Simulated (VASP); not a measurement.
# OC3ClH7 in VASP: further runs

Aim: see how the results for OC3ClH7 move with the level of theory and the settings. Levels: LDA, PBEsol, PBE+D3, PBE+D4. Tasks: single point.

Program: VASP 6.6.1. These are calculated values, not measurements. Logs are shortened: lines on timing, memory, paths and dates and some standing lists are left out, and cuts for length are marked.

### Step 1. Starting point

The cell holds a molecule in a box, 12 atoms: a = 15.189 Å, b = 15.689 Å, c = 16.189 Å, α = 90.00°, β = 90.00°, γ = 90.00°.

### Step 2. Single point, LDA

File INCAR:

```
SYSTEM = H7C3ClO
PREC = Accurate
ENCUT = 400
EDIFF = 1E-6
ISMEAR = 0
SIGMA = 0.01
LREAL = .False.
LASPH = .True.
NELM = 60
ALGO = Normal
ISIF = 2
LWAVE = .False.
LCHARG = .False.
NBANDS = 28
ISYM = 0
```

File KPOINTS:

```
Automatic mesh
0
Gamma
  1 1 1
  0 0 0
```

File POSCAR:

```
H7C3ClO                                 
1.0
   15.1893732381      0.0000000000      0.0000000000
    0.0000000000     15.6893732381      0.0000000000
    0.0000000000      0.0000000000     16.1893732381
  O               C               Cl              H             
     1     3     1     7
Selective dynamics
Direct
     0.5646973735000032    0.6235944533000009    0.5528893091999976   F   F   F
     0.5546889201059428    0.5520309513521071    0.4989911428645130   T   T   T
     0.4740696593488621    0.4980520897367299    0.5204663105589873   T   T   T
     0.4681827147223500    0.4192145129417857    0.4663769727618520   T   T   T
     0.3721814391908759    0.3565574911293110    0.4891907142427473   T   T   T
     0.5120936296865722    0.6587455212833198    0.5482471309599912   T   T   T
     0.6153691892058428    0.5144989022177571    0.5067049120024490   T   T   T
     0.5516403067209841    0.5728775359054341    0.4337011253708735   T   T   T
     0.4139607955162871    0.5366149399245521    0.5125369624175796   T   T   T
     0.4776527003228587    0.4796495727874601    0.5859709211798699   T   T   T
     0.4638912046324695    0.4357186460514103    0.4005996382724356   T   T   T
     0.5250459872258778    0.3771000384460817    0.4756496222789706   T   T   T
```

Potentials or basis: VASP PAW LDA potentials, release 64 (O, C, Cl, H).

Command:

```sh
$ cat potpaw_LDA.64/O/POTCAR potpaw_LDA.64/C/POTCAR potpaw_LDA.64/Cl/POTCAR potpaw_LDA.64/H/POTCAR > POTCAR
$ mpirun -np 4 vasp_gam > vasp.out
```

OUTCAR:

```text
SYSTEM = H7C3ClO
   PREC = Accurate
   ENCUT = 400
   EDIFF = 1E-6
   ISMEAR = 0
   LREAL = .False.
   LASPH = .True.
   NELM = 60
   ISIF = 2
   ISYM = 0

 ion  position               nearest neighbor table
   1  0.565  0.624  0.553-   6 0.97   2 1.43
   2  0.555  0.552  0.499-   7 1.10   8 1.11   1 1.43   3 1.53
   3  0.474  0.498  0.520-  10 1.10   9 1.10   4 1.52   2 1.53
   4  0.468  0.419  0.466-  12 1.10  11 1.10   3 1.52   5 1.80
   5  0.372  0.357  0.489-   4 1.80
   6  0.512  0.659  0.548-   1 0.97
   7  0.615  0.514  0.507-   2 1.10
   8  0.552  0.573  0.434-   2 1.11
   9  0.414  0.537  0.513-   3 1.10
  10  0.478  0.480  0.586-   3 1.10
  11  0.464  0.436  0.401-   4 1.10
  12  0.525  0.377  0.476-   4 1.10

IMPORTANT INFORMATION: All symmetrisations will be switched off!
NOSYMM: (Re-)initialisation of all symmetry stuff for point group C_1.

----------------------------------------------------------------------------------------

                                     Primitive cell

  volume of cell :    3858.1178

  direct lattice vectors                    reciprocal lattice vectors
    15.189373238  0.000000000  0.000000000     0.065835501  0.000000000  0.000000000
     0.000000000 15.689373238  0.000000000     0.000000000  0.063737409  0.000000000
     0.000000000  0.000000000 16.189373238     0.000000000  0.000000000  0.061768914

  length of vectors
    15.189373238 15.689373238 16.189373238     0.065835501  0.063737409  0.061768914

  position of ions in fractional coordinates (direct lattice)
     0.564697374  0.623594453  0.552889309
     0.554688920  0.552030951  0.498991143
     0.474069659  0.498052090  0.520466311
     0.468182715  0.419214513  0.466376973
     0.372181439  0.356557491  0.489190714
     0.512093630  0.658745521  0.548247131
     0.615369189  0.514498902  0.506704912
     0.551640307  0.572877536  0.433701125
     0.413960796  0.536614940  0.512536962
     0.477652700  0.479649573  0.585970921
     0.463891205  0.435718646  0.400599638
     0.525045987  0.377100038  0.475649622

  ion indices of the primitive-cell ions
   primitive index   ion index
                 1           1
                 2           2
                 3           3
                 4           4
                 5           5
                 6           6
                 7           7
                 8           8
                 9           9
                10          10
                11          11
                12          12

----------------------------------------------------------------------------------------

 KPOINTS: Automatic mesh

Automatic generation of k-mesh.
 Grid dimensions read from file:
 generate k-points for:    1    1    1

 Generating k-lattice:

  Cartesian coordinates                     Fractional coordinates (reciprocal lattice)
     0.065835501  0.000000000  0.000000000     1.000000000  0.000000000  0.000000000
     0.000000000  0.063737409  0.000000000     0.000000000  1.000000000  0.000000000
     0.000000000  0.000000000  0.061768914     0.000000000  0.000000000  1.000000000

  Length of vectors
     0.065835501  0.063737409  0.061768914

  Shift w.r.t. Gamma in fractional coordinates (k-lattice)
     0.000000000  0.000000000  0.000000000

 Subroutine IBZKPT returns following result:
 ===========================================

 Found      1 irreducible k-points:

 Following reciprocal coordinates:
            Coordinates               Weight
  0.000000  0.000000  0.000000      1.000000
   k-points           NKPTS =      1   k-points in BZ     NKDIM =      1   number of bands    NBANDS=     28
   number of dos      NEDOS =    301   number of ions     NIONS =     12
   total plane-waves  NPLWV = ******
   dimension x,y,z NGX =   100 NGY =  108 NGZ =  108
   dimension x,y,z NGXF=   200 NGYF=  216 NGZF=  216
   ions per type =               1   3   1   7
   NGX,Y,Z   is equivalent  to a cutoff of  10.94, 11.44, 11.09 a.u.
   NGXF,Y,Z  is equivalent  to a cutoff of  21.89, 22.89, 22.18 a.u.
 SYSTEM =  H7C3ClO
   PREC   = accura    normal or accurate (medium, high low for compatibility)
   ISTART =      0    job   : 0-new  1-cont  2-samecut
   ICHARG =      2    charge: 1-file 2-atom 10-const
   ISPIN  =      1    spin polarized calculation?
   LNONCOLLINEAR =      F non collinear calculations
   LSORBIT =      F    spin-orbit coupling
   LASPH  =      T    aspherical Exc in radial PAW
   ENCUT  =  400.0 eV  29.40 Ry    5.42 a.u.  24.77 25.59 26.40*2*pi/ulx,y,z
   NELM   =     60;   NELMIN=  2; NELMDL= -5     # of ELM steps
   EDIFF  = 0.1E-05   stopping-criterion for ELM
   LREAL  =      F    real-space projection
   EDIFFG = 0.1E-04   stopping-criterion for IOM
   NSW    =      0    number of steps for IOM
   IBRION =     -1    ionic relax: 0-MD 1-quasi-New 2-CG
   NFREE  =      0    steps in history (QN), initial steepest desc. (CG)
   ISIF   =      2    stress and relaxation
   ISYM   =      0    0-nonsym 1-usesym 2-fastsym
   POTIM  = 0.5000    time-step for ionic-motion
   TEBEG  =    0.0;   TEEND  =   0.0 temperature during run
   PSTRESS=    0.0 pullay stress
   NELECT =      32.0000    total number of electrons
   NUPDOWN=      -1.0000    fix difference up-down
   EMIN   =  10.00;   EMAX   =-10.00  energy-range for DOS
   EFERMI =   0.00;   METHOD = LEGACY
   ISMEAR =     0;   SIGMA  =   0.01  broadening in eV -4-tet -1-fermi 0-gaus
   EFERMI_NEDOS =   21; number of points for ismear=-14 and -15
   IALGO  =     38    algorithm
   IMIX   =      4    mixing-type and parameters
     AMIX     =   0.40;   BMIX     =  1.00
     AMIX_MAG =   1.60;   BMIX_MAG =  1.00
  volume/ion in A,a.u.               =     321.51      2169.66
  Fermi-wavevector in a.u.,A,eV,Ry     =   0.331385  0.626227  1.494139  0.109816
  Thomas-Fermi vector in A             =   1.227497
   LORBIT       =      0    0 simple, 1 ext, 2 COOP (PROOUT), +10 PAW based schemes
   GGA     = CA    functional components
   LHFCALC =     F    Hartree Fock is set to
   AEXX    =    0.0000 exact exchange contribution
   IVDW    =     0    specifies the selected vdW correction
   LEPSILON=     F    determine dielectric tensor
   LRPA    =     F    only Hartree local field effects (RPA)
 non-spin polarized calculation
 Gauss-broadening in eV      SIGMA  =   0.01
  energy-cutoff  :      400.00
  volume of cell :     3858.12
 maximum number of plane-waves:     35062
 NGX is ok and might be reduce to    98
   NGX = 49   NGY = 51   NGZ = 53

 number of electron      32.0000002 magnetization

 Free energy of the ion-electron system (eV)
  ---------------------------------------------------
  ext. energy  EPLUGINS =         0.00000000
  ---------------------------------------------------
  free energy    TOTEN  =       -65.47030836 eV

  energy without entropy =      -65.47030836  energy(sigma->0) =      -65.47030836

 E-fermi :  -6.4325     XC(G=0):  -0.4622

 val. band max:       -6.4797426703   @ k =   0.0000   0.0000   0.0000
 cond. band min:      -0.8704831613   @ k =   0.0000   0.0000   0.0000
 fundamental gap:      5.6092595090
 Fermi energy:        -6.4325470798

 k-point     1 :       0.0000    0.0000    0.0000
  band No.  band energies     occupation
      1     -25.4877      2.00000
      2     -21.4303      2.00000
      3     -19.0966      2.00000
      4     -16.3794      2.00000
      5     -14.9645      2.00000
      6     -12.7959      2.00000
[... 20 lines left out ...]
     27       0.8718      0.00000
     28       0.9441      0.00000

------------------------ aborting loop because EDIFF is reached ----------------------------------------

  FORCE on cell =-STRESS in cart. coord.  units (eV):
  Direction    XX          YY          ZZ          XY          YZ          ZX
  --------------------------------------------------------------------------------------
  -------------------------------------------------------------------------------------
  Total       -2.2076949     -2.9397223     -1.7070360     -1.3407578     -0.6458528      0.1476313
  in kB       -0.9167990     -1.2207913     -0.7088883     -0.5567823     -0.2682061      0.0613075
  external PRESSURE =      -0.9488262 kB  Pullay stress =       0.0000000 kB

 VOLUME and BASIS-vectors are now :
 -----------------------------------------------------------------------------
  energy-cutoff  :      400.00
  volume of cell :     3858.12
      direct lattice vectors                 reciprocal lattice vectors
    15.189373238  0.000000000  0.000000000     0.065835501  0.000000000  0.000000000
     0.000000000 15.689373238  0.000000000     0.000000000  0.063737409  0.000000000
     0.000000000  0.000000000 16.189373238     0.000000000  0.000000000  0.061768914

 POSITION                                       TOTAL-FORCE (eV/Angst)
 -----------------------------------------------------------------------------------
      8.57740      9.78381      8.95093        -0.029772     -0.619392     -0.399084
      8.42538      8.66102      8.07835        -0.354964      0.213387      0.535316
      7.20082      7.81413      8.42602         0.375625     -0.136816     -0.407563
      7.11140      6.57721      7.55035        -0.325991      0.222198      0.425515
      5.65320      5.59416      7.91969         0.386348      0.312997     -0.059381
      7.77838     10.33530      8.87578        -0.101225      0.103879      0.010588
      9.34707      8.07217      8.20323         0.077664     -0.068259      0.000254
      8.37907      8.98809      7.02135        -0.006533      0.006057     -0.087130
      6.28781      8.41915      8.29765        -0.106156      0.050210     -0.021255
      7.25525      7.52540      9.48650         0.006288     -0.045153      0.099661
      7.04622      6.83615      6.48546        -0.013309      0.035269     -0.116770
      7.97512      5.91646      7.70047         0.092026     -0.074377      0.019848
 -----------------------------------------------------------------------------------
    total drift:                                0.000186     -0.000473      0.001203

  FREE ENERGIE OF THE ION-ELECTRON SYSTEM (eV)
  ---------------------------------------------------
  free  energy   TOTEN  =       -65.4703083602 eV

  energy  without entropy=      -65.4703083602  energy(sigma->0) =      -65.47030836
```

It took 52 s on 4 MPI ranks of Intel Xeon 6975P-C (Granite Rapids), shared host; peak memory 0.53 GiB.

What came out:

| Item | Value |
| --- | --- |
| Free energy | -65.4703 eV |
| Largest force | 0.737 eV/Å |
| Gap between the frontier levels | 5.61 eV |

Forces in eV/Å, atoms in the order of the input:
```
O   -0.030 -0.619 -0.399
C   -0.355  0.213  0.535
C    0.376 -0.137 -0.408
C   -0.326  0.222  0.426
Cl   0.386  0.313 -0.059
H   -0.101  0.104  0.011
H    0.078 -0.068  0.000
H   -0.007  0.006 -0.087
H   -0.106  0.050 -0.021
H    0.006 -0.045  0.100
H   -0.013  0.035 -0.117
H    0.092 -0.074  0.020
```

Levels at points of the mesh, in eV from the valence-band top:
```tsv
k point	band 13	band 14	band 15	band 16	band 17	band 18	band 19	band 20
(0.00, 0.00, 0.00)	-1.53	-0.73	-0.56	0.00	5.61	5.76	6.24	6.58
```

Caveat: the cutoff is under 1.25 times the usual one of these potentials, so pressure, stress and relaxed cells hold a basis-set (Pulay) error.

### Step 3. Single point, PBEsol

Edit INCAR of step 2 so:

```diff
@@ -13,2 +13,3 @@
 LCHARG = .False.
+GGA = PS
 NBANDS = 28
```

KPOINTS is that of step 2.

POSCAR is that of step 2.

Potentials or basis: VASP PAW PBE potentials, release 64 (O, C, Cl, H).

Command:

```sh
$ cat potpaw_PBE.64/O/POTCAR potpaw_PBE.64/C/POTCAR potpaw_PBE.64/Cl/POTCAR potpaw_PBE.64/H/POTCAR > POTCAR
$ mpirun -np 4 vasp_gam > vasp.out
```

Run time: 89 s. Hardware: 4 MPI ranks of Intel Xeon 6975P-C (Granite Rapids), shared host; peak memory 0.69 GiB.

It converged, with:

```yaml
Free_energy: -62.8537 eV
Largest_force: 0.371 eV/Å
Gap_between_the_frontier_levels: 5.63 eV
```

Forces on the atoms (eV/Å):
```
O    0.027 -0.277 -0.159
C   -0.190  0.145  0.284
C    0.179 -0.066 -0.192
C   -0.205  0.081  0.228
Cl   0.186  0.153 -0.027
H   -0.066  0.062 -0.005
H    0.091 -0.059  0.000
H    0.003  0.012 -0.101
H   -0.109  0.052 -0.015
H   -0.002 -0.045  0.102
H   -0.011  0.026 -0.126
H    0.095 -0.084  0.011
```

Levels at points of the mesh, in eV from the valence-band top:
```csv
k point,band 12,band 13,band 14,band 15,band 16,band 17,band 18,band 19,band 20,band 21
"(0.00, 0.00, 0.00)",-2.44,-1.58,-0.75,-0.60,0.00,5.63,5.74,6.17,6.46,6.51
```

Caveat: the cutoff is under 1.25 times the usual one of these potentials, so pressure, stress and relaxed cells hold a basis-set (Pulay) error; the PAW data sets were made with another functional, which shifts forces and pressure a little.

### Step 4. Single point, PBE+D3

Edit INCAR of step 3 so:

```diff
@@ -13,3 +13,4 @@
 LCHARG = .False.
-GGA = PS
+GGA = PE
+IVDW = 11
 NBANDS = 28
```

KPOINTS is that of step 3.

POSCAR is that of step 3.

Command:

```sh
$ cat potpaw_PBE.64/O/POTCAR potpaw_PBE.64/C/POTCAR potpaw_PBE.64/Cl/POTCAR potpaw_PBE.64/H/POTCAR > POTCAR
$ mpirun -np 4 vasp_gam > vasp.out
```

Wall time 98 s (4 MPI ranks of Intel Xeon 6975P-C (Granite Rapids), shared host); peak memory 0.68 GiB.

It converged, with:

```yaml
Free_energy: -62.0263 eV
Largest_force: 0.033 eV/Å
Gap_between_the_frontier_levels: 5.60 eV
Dispersion_energy_per_atom: -0.010 eV
```

Forces on the atoms (eV/Å):
```
O    0.000  0.027  0.015
C    0.005  0.010  0.007
C   -0.011  0.006  0.019
C    0.006 -0.011  0.000
Cl  -0.028 -0.008  0.015
H    0.011  0.026  0.008
H    0.012 -0.001 -0.015
H    0.012 -0.016 -0.016
H   -0.025 -0.001  0.004
H   -0.013 -0.016  0.004
H    0.008  0.002 -0.027
H    0.022 -0.017 -0.013
```

Levels at points of the mesh, in eV from the valence-band top:
```csv
k point,band 12,band 13,band 14,band 15,band 16,band 17,band 18,band 19,band 20,band 21
"(0.00, 0.00, 0.00)",-2.47,-1.62,-0.74,-0.60,0.00,5.60,5.71,6.15,6.43,6.48
```

Caveat: the cutoff is under 1.25 times the usual one of these potentials, so pressure, stress and relaxed cells hold a basis-set (Pulay) error. PBE gaps usually lie below the measured ones, often by a third to a half.

### Step 5. Single point, PBE+D4

Edit INCAR of step 4 so:

```diff
@@ -14,3 +14,3 @@
 GGA = PE
-IVDW = 11
+IVDW = 13
 NBANDS = 28
```

KPOINTS is that of step 4.

POSCAR is that of step 4.

Command:

```sh
$ cat potpaw_PBE.64/O/POTCAR potpaw_PBE.64/C/POTCAR potpaw_PBE.64/Cl/POTCAR potpaw_PBE.64/H/POTCAR > POTCAR
$ mpirun -np 4 vasp_gam > vasp.out
```

It took 88 s on 4 MPI ranks of Intel Xeon 6975P-C (Granite Rapids), shared host; peak memory 0.67 GiB.

It converged, with:

```
Free energy                     : -62.1248 eV
Largest force                   : 0.024 eV/Å
Gap between the frontier levels : 5.60 eV
Dispersion energy per atom      : -0.018 eV
```

Forces on the atoms (eV/Å):
```
O    0.000  0.010  0.002
C   -0.006  0.004  0.011
C   -0.006  0.002  0.011
C    0.007 -0.001  0.007
Cl   0.000  0.012  0.009
H    0.010  0.022  0.004
H    0.007  0.003 -0.013
H    0.011 -0.014 -0.005
H   -0.022 -0.003  0.003
H   -0.013 -0.017  0.000
H    0.003 -0.002 -0.017
H    0.010 -0.015 -0.012
```

Levels at points of the mesh, in eV from the valence-band top:
| k point | band 14 | band 15 | band 16 | band 17 | band 18 | band 19 |
| --- | --- | --- | --- | --- | --- | --- |
| (0.00, 0.00, 0.00) | -0.74 | -0.60 | 0.00 | 5.60 | 5.71 | 6.15 |

Caveat: the cutoff is under 1.25 times the usual one of these potentials, so pressure, stress and relaxed cells hold a basis-set (Pulay) error.

### Step 6. Summary

| level | potentials or basis | gap on the mesh (eV) | largest force (eV/Å) |
| --- | --- | --- | --- |
| LDA | VASP PAW LDA potentials, release 64 (O, C, Cl, H) | 5.61 | 0.74 |
| PBEsol | VASP PAW PBE potentials, release 64 (O, C, Cl, H) | 5.63 | 0.37 |
| PBE+D3 | VASP PAW PBE potentials, release 64 (O, C, Cl, H) | 5.60 | 0.03 |
| PBE+D4 | VASP PAW PBE potentials, release 64 (O, C, Cl, H) | 5.60 | 0.02 |

Alike in all rows: task single point; no spin polarisation; cell as given; k mesh 1 × 1 × 1; cutoff (eV) 400; smearing gaussian 0.01 eV.

Caveats: the cutoff is under 1.25 times the usual one of these potentials, so pressure, stress and relaxed cells hold a basis-set (Pulay) error; the PAW data sets were made with another functional, which shifts forces and pressure a little (some runs).

Absolute energies hang on the potentials; compare differences alone.
